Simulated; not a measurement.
# SrRh2 (MgCu2 type): other levels of theory at one geometry

An exercise on one series of results from a longer session: the logs are not shown, and one member is left open.

Method: DFT at several levels, plane waves, PAW.

1 further run of the same task is left out (set aside as unsound or not needed).

## The starting structure

It takes space group Fd-3m (No. 227, cubic). The conventional cell has a = 7.752 Å, b = 7.752 Å, c = 7.752 Å, α = 90.00°, β = 90.00°, γ = 90.00°. Sr (site symmetry -43m) is surrounded by 12 Rh at 3.21 Å and 4 Sr at 3.36 Å. Rh (site symmetry -3m) is surrounded by 6 Rh at 2.74 Å.

Structure file:

```
CELL_PARAMETERS angstrom
0.00000 3.87605 3.87605
3.87605 0.00000 3.87605
3.87605 3.87605 0.00000
ATOMIC_POSITIONS crystal
Sr 0.75000 0.75000 0.75000
Sr 0.50000 0.50000 0.50000
Rh 0.12500 0.12500 0.12500
Rh 0.62500 0.12500 0.12500
Rh 0.12500 0.62500 0.12500
Rh 0.12500 0.12500 0.62500
```

An earlier run at PBE left this cell at 19.411 Å³/atom and 0.00 GPa (6×6×6 mesh), a metal on this mesh.

Levels to run: PBE+SOC; r²SCAN; PBEsol; LDA; HSE06. Hardware: 4 threads of Intel Xeon 6975P-C (Granite Rapids), shared host.

Set-up of the first run:

Contents of input.yaml:

```yaml
crystal:
  lattice:
    - [0.0, 3.876046216, 3.876046216]
    - [3.876046216, 0.0, 3.876046216]
    - [3.876046216, 3.876046216, 0.0]
  atoms:
    - { symbol: Sr, position: [0.75, 0.75, 0.75] }
    - { symbol: Sr, position: [0.5, 0.5, 0.5] }
    - { symbol: Rh, position: [0.125, 0.125, 0.125] }
    - { symbol: Rh, position: [0.625, 0.125, 0.125] }
    - { symbol: Rh, position: [0.125, 0.625, 0.125] }
    - { symbol: Rh, position: [0.125, 0.125, 0.625] }
basis:
  ecutwfc: 420
  ecutrho_ratio: 4
kpoints:
  mp_grid: { grid: [6, 6, 6] }
hamiltonian:
  xc: pbe
scf:
  occupations: { method: gaussian, width: 0.05 }
output:
  forces: true
  stress: true
  eigenvalues: true
  populations: true
  dos: { projected: true, de: 0.02 }
  write_density: true
  write_potential: true
  elf: true
  volumetric_format: npy
magnetization:
  noncollinear: true
  spin_orbit: true
```

Launch:

```bash
> dft run input.yaml --threads 4 --pin off --max-ram 7168MiB --backend cpu --events-out ev --progress --plain --runs-dir out
```

Among the steps run: PBE+SOC; r²SCAN; PBEsol; LDA; HSE06.

One of the session's tables, all rows but one given; the rest of the session is left out.

| level | pressure (GPa) |
| --- | --- |
| PBE | 0.0 |
| LDA | -9.2 |
| PBEsol | -5.6 |
| PBE+SOC | 0.1 |
| r²SCAN | -2.7 |
| HSE06 | ? |

Estimate the missing values for HSE06.

The run gave: pressure (GPa): -3.4. In the column «pressure (GPa)» it lies between PBEsol (-5.6) and r²SCAN (-2.7).

The pressure runs from -9.2 GPa (LDA) to 0.1 GPa (PBE+SOC); a negative pressure means that level wants a smaller cell, a positive one a larger cell. Total energies of different levels have different zeros and can't be compared.

To keep in mind: Warnings in the runs' records: filled band counts differ across k points, stress scf threshold loose, stress exchange threshold loose.

Wall time of the runs with 6 atoms in the input: PBEsol single point, 1.3 s; LDA single point, 1.4 s; r2SCAN single point, 2.3 s; PBE single point with spin-orbit coupling, 8.9 s; PBE single point, 11 s; HSE06 single point, 50 s. They ran on 4 threads of Intel Xeon 6975P-C (Granite Rapids). This isn't a like-for-like benchmark. The machines were shared, so the times are rough. The program was a development build.
